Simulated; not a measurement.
The calculation used DFT PBE, scalar-relativistic, plane waves, PAW. Settings: cutoff 420 eV, Γ-centred meshes spaced at most about 0.3 Å⁻¹, and about 0.25 Å⁻¹ or finer for metals (2π included), Gaussian smearing. No spin polarisation.

Each guess is relaxed in cell and atoms at zero pressure, on a coarse mesh first where it starts far from rest and then on a converged one. The steps can't lower the symmetry of the start, but it can rise. Energies are static (0 K, no zero-point motion).

Two unrelaxed guesses for CaF:

Guess 1.

```
Ca F
1.0
     3.30100    0.00000    0.00000
     0.00000    3.30100    0.00000
     0.00000    0.00000    3.30100
Ca F
1 1
Direct
  0.50000 0.50000 0.50000
  0.00000 0.00000 0.00000
```

Guess 2.

```
Ca F
1.0
     3.78510    0.00000    0.00000
     0.00000    3.78510    0.00000
     0.00000    0.00000    5.40544
Ca F
2 2
Cartesian
  1.8925 1.8925 0.0000
  0.0000 0.0000 0.0000
  1.8925 1.8925 3.4723
  1.8925 1.8925 1.9331
```

Question: Where do they end, and which end is lower?

Answer: Guess 1 ends lower, by 228 meV/atom. Guess 1: Pm-3m at 18.0 Å³/atom → Pm-3m (caesium chloride type) at 19.2 Å³/atom; Guess 2: P4/mmm at 19.4 Å³/atom → P4/mmm at 71.6 Å³/atom. Counting F atoms around Ca (those within 1.25 times the shortest such distance or 1.15 times the sum of covalent radii; the shortest distance is added where it is long for a bond; a slash parts the counts of unlike sites), the end of guess 1 has Ca 8 from 2.9 Å and the end of guess 2 has Ca 2/8 from 4.4 Å. End of guess 1. Conventional cell: a = 3.376 Å. Around Ca lie 8 F at 2.92 Å and 6 Ca at 3.38 Å; around F lie 8 Ca at 2.92 Å and 6 F at 3.38 Å. End of guess 2. Conventional cell: a = 5.528 Å, c = 9.374 Å. Around Ca on its first site lie 2 F at 2.03 Å and 4 Ca at 3.91 Å; Ca on its second site is surrounded by 4 Ca at 3.91 Å and 8 F at 4.40 Å; F is surrounded by 1 Ca at 2.03 Å, 1 F at 4.05 Å and 4 Ca at 4.40 Å.

Cells without such a test can be saddle points. Shaken at random and relaxed again, the end of guess 1 falls into a cell with the litharge type, space group P4/nmm (No. 129), 1.04 eV/atom lower and the lowest form computed, so it is a saddle point or a shallow minimum. No dispersion correction is applied, so the spacing and binding between layers, chains or molecules are poorly described (P4/mmm), and this can change margins and order among such cells. In Pm-3m an odd number of electrons in the primitive cell allows no gap without spin; a larger cell or a magnetic state could open one. A magnetic state wasn't ruled out in cells without spin, among them Pm-3m, P4/mmm. Some structure types and database cells were kept out of the candidates from the start, so a known form may be missing.
